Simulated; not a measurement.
Al3BAs4, ordered on the zincblende lattice (Amm2) with 8 atoms a cell at its r2SCAN geometry, run at 2 levels of theory. These are computed values for a non-magnetic cell that may be hypothetical; none is a measurement.

The PBE+SOC input:
```yaml
crystal:
  lattice:
    - [3.8561702425, 0.0, 0.0]
    - [0.0, 3.8733027046, 5.5077693993]
    - [0.0, -3.8733027046, 5.5077693993]
  atoms:
    - { symbol: B, position: [0.0, -0.0024363076, -0.0024363076] }
    - { symbol: Al, position: [0.5, -0.0009656825, 0.5019775188] }
    - { symbol: Al, position: [0.5, 0.5019775188, -0.0009656825] }
    - { symbol: Al, position: [0.0, 0.4982061878, 0.4982061878] }
    - { symbol: As, position: [0.5, 0.1083713777, 0.1083713777] }
    - { symbol: As, position: [0.0, 0.1132114755, 0.657711871] }
    - { symbol: As, position: [0.0, 0.657711871, 0.1132114755] }
    - { symbol: As, position: [0.5, 0.6239235593, 0.6239235593] }
kpoints:
  mp_grid: { grid: [6, 4, 4] }
  band_path:
    path:
      - [0.0, 0.0, 0.0]
      - [0.0, 0.5, 0.5]
      - [0.0, 0.6263621657, 0.3736378343]
      - [0.0, 0.3736378343, -0.3736378343]
      - [0.5, 0.0, 0.0]
      - [0.5, 0.3736378343, -0.3736378343]
      - [0.5, 0.6263621657, 0.3736378343]
      - [0.5, 0.5, 0.5]
      - [0.0, 0.5, 0.0]
    npoints: 1
hamiltonian:
  xc: pbe
scf:
  occupations: { method: fermi_dirac, width: 0.02 }
  n_extra_bands: 12
magnetization:
  noncollinear: true
  spin_orbit: true
output:
  forces: true
  stress: true
  eigenvalues: true
```

Main results, then, where recorded, the levels near the gap in eV from the Fermi energy (columns number the bands from 0), one row a point of the path (Γ, Y, C₀, Σ₀, Z, A₀, E₀, T, S):
```
Crystal: 8 atoms, lattice volume = 164.529 Å³
Symmetry: 4 space group operations + 4 with time reversal
Magnetic group: BNS 38.188 (UNI 286)
```
```
Basis set: ecut = 420 eV, 3219 PW (Γ)
k-points: 28 of 96 (time reversal used)
SCF 1 converged in 9 iterations: F = -21195.171002 eV  dr2 = 3.36e-8
Free energy (F): -21195.171002 eV
Fermi energy:    7.613978 eV
--- Forces (eV/Å), atoms counted from 1 ---
  atom   1  B       0.00000      0.00000      0.05082
  atom   2  Al      0.00000      0.07566      0.00739
  atom   3  Al      0.00000    -0.07566      0.00739
  atom   4  Al      0.00000      0.00000    -0.07655
  atom   5  As      0.00000      0.00000    -0.14569
  atom   6  As      0.00000    -0.10789      0.07566
  atom   7  As      0.00000      0.10789      0.07566
  atom   8  As      0.00000      0.00000      0.00531
--- Stress (GPa, compression-positive) ---
        1.775346       0.000000       0.000000
        0.000000       1.890360       0.000000
        0.000000       0.000000       1.873030
  P = ⅓ Tr σ = 1.8462 GPa (18.462 kbar)
```
```tsv
band_64	band_65	band_66	band_67	band_68	band_69	band_70	band_71	band_72	band_73	band_74	band_75	band_76	band_77
-1.060	-1.060	-0.591	-0.591	-0.334	-0.334	-0.215	-0.215	0.215	0.215	0.810	0.810	1.885	1.885
-1.683	-1.683	-1.551	-1.551	-1.360	-1.360	-1.159	-1.159	1.147	1.147	1.547	1.547	2.634	2.634
-1.907	-1.855	-1.764	-1.755	-1.446	-1.436	-0.810	-0.807	1.249	1.262	2.078	2.099	2.664	2.669
-1.907	-1.855	-1.764	-1.755	-1.446	-1.436	-0.810	-0.807	1.249	1.262	2.078	2.099	2.664	2.669
-3.575	-3.575	-3.472	-3.472	-1.894	-1.894	-1.198	-1.198	2.140	2.140	3.248	3.248	3.745	3.745
-2.429	-2.376	-1.991	-1.988	-1.636	-1.611	-1.557	-1.521	0.975	0.983	1.124	1.124	1.688	1.691
-2.429	-2.376	-1.991	-1.988	-1.636	-1.611	-1.557	-1.521	0.975	0.983	1.124	1.124	1.688	1.691
-1.738	-1.738	-1.445	-1.445	-1.355	-1.355	-1.096	-1.096	0.662	0.662	0.727	0.727	0.983	0.983
-1.404	-1.404	-0.980	-0.980	-0.849	-0.849	-0.643	-0.643	0.738	0.738	2.119	2.119	2.336	2.336
```

The PBE+SOC gap is direct at Γ: 0.43 eV.

HSE06. Against the first input these blocks differ (the band path and keys that only write files left aside):
```yaml
kpoints:
  mp_grid: { grid: [4, 2, 2] }
hamiltonian:
  xc: hse06
scf:
  occupations: { method: fixed }
  n_extra_bands: 6
```
(magnetization left out)

```
Basis set: ecut = 420 eV, 3219 PW (Γ)
k-points: 9 of 16
SCF 1 stopped early in 5 iterations: F = -21194.415865 eV  dr2 = 5.24e-6
Exchange kernel: α = 0.2500, screened, ω = 0.2079 Å⁻¹, Wigner–Seitz truncation, v(0) = 1014.7397 eV·Å³, q-mesh 4×2×2
SCF 2 stopped early in 8 iterations: F = -21200.890258 eV  dr2 = 1.19e-6
hybrid outer 1: dexx = +2.204e-2 eV, tail = 1.68e-4 eV
SCF 3 converged in 6 iterations: F = -21200.891160 eV  dr2 = 1.75e-9
hybrid outer 2: dexx = +1.858e-6 eV, tail = 5.46e-8 eV, Δε = 2.27e-3 eV, ΔF = 5.28e-3 eV/Å
Free energy (F): -21200.891160 eV
Fermi energy:    6.924141 eV
--- Forces (eV/Å), atoms counted from 1 ---
  atom   1  B       0.00000      0.00000    -0.02763
  atom   2  Al      0.00000      0.01709    -0.03836
  atom   3  Al      0.00000    -0.01709    -0.03836
  atom   4  Al      0.00000      0.00000    -0.02608
  atom   5  As      0.00000      0.00000    -0.08725
  atom   6  As      0.00000    -0.09849      0.09991
  atom   7  As      0.00000      0.09849      0.09991
  atom   8  As      0.00000      0.00000      0.01785
--- Stress (GPa, compression-positive) ---
        0.254828       0.000000       0.000000
        0.000000       0.130115       0.000000
        0.000000       0.000000      -0.701273
  P = ⅓ Tr σ = -0.1054 GPa (-1.054 kbar)
```
```tsv
band_32	band_33	band_34	band_35	band_36	band_37	band_38
-0.893	-0.153	-0.151	0.000	1.200	1.729	2.882
-1.491	-1.434	-1.180	-0.981	2.173	2.526	3.699
-1.681	-1.652	-1.279	-0.586	2.293	3.094	3.677
-1.681	-1.652	-1.279	-0.586	2.293	3.094	3.677
-3.573	-3.454	-1.741	-1.015	3.233	4.318	4.859
-2.284	-1.822	-1.462	-1.367	1.911	2.050	2.668
-2.284	-1.822	-1.462	-1.367	1.911	2.050	2.668
-1.573	-1.246	-1.165	-0.934	1.568	1.684	1.901
-1.175	-0.782	-0.543	-0.461	1.759	3.141	3.364
```

The HSE06 gap is direct at Γ: 1.20 eV. The mean stress is close to zero (-0.1 GPa). The stress of a hybrid is loosely converged here.

The hybrids run on coarser meshes, which limits their stresses and small splittings of levels.

Totals of different functionals, or with and without spin-orbit coupling, can't be compared.

Only the levels marked +SOC include spin-orbit coupling.

Time and hardware: 5 timed runs behind this (inputs of 8 atoms) needed 14 to 58 s of wall time each (median 38 s), on 4 threads of Arm Neoverse V2. Of these: PBE band structure, 14 s; r2SCAN relaxation, 32 s; PBE relaxation, 38 s; HSE06 single point, 58 s. Launch command: `dft run input.yaml --threads 4 --pin off --max-ram 6451MiB --backend cpu --events-out ev --progress --plain --runs-dir out`. Each time covers all that its run computed. The hosts were shared, and the program was a development build.
